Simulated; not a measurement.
# Calculated with an electronic-structure code: Ba$_{2}$HAu, settings compared

Input:

```yaml
crystal:
  lattice:
    - [4.198797, 0.047895, 0.04983]
    - [-2.05792, 3.634059, 0.024054]
    - [0.056896, -2.342727, 7.37836]
  atoms:
    - { symbol: Au, position: [0.489309, 0.994668, 0.507175] }
    - { symbol: Ba, position: [0.252224, 0.465219, 0.726911] }
    - { symbol: Ba, position: [0.758327, 0.571026, 0.289974] }
    - { symbol: H, position: [0.005983, 0.994046, 0.007848] }
kpoints:
  mp_grid: { grid: [5, 5, 3], shift: [0.5, 0.5, 0.0] }
magnetization:
  spin_polarized: true
scf:
  occupations: { method: gaussian, width: 0.0391 }
hamiltonian:
  pseudopotentials: { kind: paw }
  xc: r2scan
basis:
  ecutwfc: 500
output:
  forces: true
  stress: true
  eigenvalues: true
  write_density: true
  write_potential: true
  elf: true
  volumetric_format: npy
```

Launch command:

```bash
dft run input.yaml --threads 1 --pin off --max-ram 2560MiB --backend cpu --events-out ev --progress --plain --runs-dir out
```

Origin of the cell: a cell with a point defect, so it need not be a known compound.

Output of this run (shortened):

```
SCF iter   1: F=—  HF=-25122.400314 eV  Δρ=1.02e-1  dr2=1.05e2  dr2_τ=8.11e-1  dr2_m=0.00e0  M=0.000 μB ∫|m|=0.000 μB
SCF iter   2: F=—  HF=-25108.880461 eV  Δρ=1.39e-2  dr2=1.27e0  dr2_τ=6.55e-1  dr2_m=0.00e0  M=0.000 μB ∫|m|=0.000 μB  defer=26
SCF iter   3: F=—  HF=-25107.926262 eV  Δρ=1.39e-2  dr2=4.61e-1  dr2_τ=5.29e-3  dr2_m=1.04e-1  M=2.000 μB ∫|m|=2.000 μB  defer=34
SCF iter   4: F=—  HF=-25108.802167 eV  Δρ=1.16e-2  dr2=4.25e-1  dr2_τ=5.07e-3  dr2_m=4.88e-2  M=0.680 μB ∫|m|=0.782 μB  defer=24
SCF iter   5: F=—  HF=-25108.874160 eV  Δρ=8.79e-3  dr2=2.15e-1  dr2_τ=1.18e-3  dr2_m=3.08e-2  M=0.522 μB ∫|m|=0.626 μB  defer=43
[… 2 lines left out …]
SCF iter   8: F=—  HF=-25109.177706 eV  Δρ=2.66e-4  dr2=3.68e-4  dr2_τ=1.48e-5  dr2_m=0.00e0  M=0.000 μB ∫|m|=0.000 μB  defer=34
SCF iter   9: F=—  HF=-25109.177706 eV  Δρ=1.67e-4  dr2=1.67e-4  dr2_τ=9.57e-6  dr2_m=0.00e0  M=0.000 μB ∫|m|=0.000 μB  defer=34
SCF iter  10: F=—  HF=-25109.177676 eV  Δρ=3.72e-5  dr2=9.89e-6  dr2_τ=6.63e-8  dr2_m=0.00e0  M=0.000 μB ∫|m|=0.000 μB  defer=34
SCF iter  11: F=—  HF=-25109.177682 eV  Δρ=6.11e-6  dr2=2.68e-7  dr2_τ=5.17e-9  dr2_m=0.00e0  M=0.000 μB ∫|m|=0.000 μB  defer=34
SCF iter  12: F=-25109.177682 eV  HF=-25109.177682 eV  Δρ=1.90e-6  dr2=3.29e-8  dr2_τ=4.26e-10  dr2_m=0.00e0  M=0.000 μB ∫|m|=0.000 μB
SCF 1 converged in 12 iterations: F = -25109.177682 eV  dr2 = 3.29e-8
SCF converged after 12 iterations
Magnetization: 0.0000 μB (20.0000 up, 20.0000 down)
Absolute magnetization: 0.0000 μB (∫|ρ↑−ρ↓|)
Spin contamination: 0.0000 ħ² per cell (⟨S²⟩ above its minimum at these occupations)
Per-site moments (μB) at R_I (Å): [(0.0, 1.133446), (0.0, 1.154721), (0.0, 1.133446), (0.0, 1.247627)]
Free energy (F): -25109.177682 eV
Harris-Foulkes:  -25109.177682 eV  (|F-HF|=5.85e-9)
Internal energy: -25109.177673 eV  (E = F + TS)
E sigma→0 (E₀):  -25109.177677 eV
Entropy (-TS):   -0.000009 eV (-0.002 meV/atom)
Fermi energy:    10.182520 eV
--- Per-component energies (eV) ---
  E_band       = -538.921673
  E_kinetic    = 967.637230
  E_local      = -4834.451377  (includes V_loc(G=0)·N_el)
  E_nonlocal   = 186.118429
  E_hartree    = 2087.034518
  E_xc         = -545.858891
  E_vxc        = -621.933315  (∫ρ·V_xc dr)
  E_paw        = -20234.781656  (= ΣΔE_a)
  E_vpaw       = -447.288635  (= ΣTr[D̂ρ^β])
  E_aug_tail   = 0.000389  (compensation charges beyond the density's cutoff)
  E_vtau       = 36.920022  (kinetic-family band-sum trace: ∫τ·v_τ [+ j·A + Jᵃ·Aᵃ] dr)
  E_ewald      = -2734.840823
  E_core_change = -0.035492  (= ΣΔE_core)
  E_smearing   = -0.000009  (= −TS)
[… 2 lines left out …]
--- Forces (eV/Å), atoms counted from 1 ---
  atom   1  Au     0.020884     0.610957     0.134775
  atom   2  Ba    -0.609624    -0.028314     3.023019
  atom   3  Ba     0.605426    -0.603277    -3.140147
  atom   4  H     -0.016724     0.020610    -0.017408
  max |Σ_I F_I| component: 2.39e-4 eV/Å
--- Stress (GPa, compression-positive) ---
       12.967417      -2.216544      -2.379849
       -2.216545      10.213762       0.974998
       -2.379849       0.974998      10.463046
  P = ⅓ Tr σ = 11.2147 GPa (112.147 kbar)
```

The same input was run again with these changes:

1. `scf.n_extra_bands` default → 4; `basis.xc_grid` default → 3
2. `scf.mixing.algorithm` default → msr1; `scf.mixing.beta` default → 0.7; `scf.mixing.ndim` default → 16; `scf.mixing.preconditioner` default → none; `scf.occupations.width` 0.0391 → default; `scf.occupations.method` gaussian → tetrahedron
3. `basis.ecutwfc` 500 → "300 eV"; `hamiltonian.hubbard` default → { sites: [{ species: Au, l: d, u_eff: 5.0 }], double_counting: fll }; `hamiltonian.dispersion` default → d3bjatm
4. `scf.occupations.method` gaussian → methfessel_paxton; `scf.occupations.width` 0.0391 → 0.001

| run | end | SCF iterations | P (GPa) | max force component (eV/Å) | gap on mesh (eV) | moment (μB) | ΔE(σ→0) (meV/atom) |
| --- | --- | --- | --- | --- | --- | --- | --- |
| base | converged | 12 | 11.21 | 3.140 | 0.17 | 0.00 | 0 |
| 1 | converged | 12 | 11.21 | 3.140 | 0.17 | 0.00 | 0.00 |
| 2 | converged | 16 | 11.21 | 3.140 | 0.17 | 0.00 | 0.00 |
| 3 | converged | 12 | 11.23 | 3.227 | 0.18 | 0.00 | – |
| 4 | converged | 12 | 11.21 | 3.140 | 0.17 | 0.00 | 0.00 |

Energies are compared only where functional, datasets, charge and starting cell are the same.

Not properties of the system: run 3 (too coarse or loose: `basis.ecutwfc` = "300 eV").

Caveats of the base run: no spin-orbit coupling, though heavy elements are present; spin is on but no moment was typed.

Run 2: forces and stress under tetrahedra may miss the slope of the energy.
Run 3: the cutoff lies below the datasets' advice.

The base run ran for 26 s on 1 thread of AMD EPYC 9R45 96-Core Processor (Zen 5), on a shared host, peak memory 0.72 GiB, from the program's own first density.
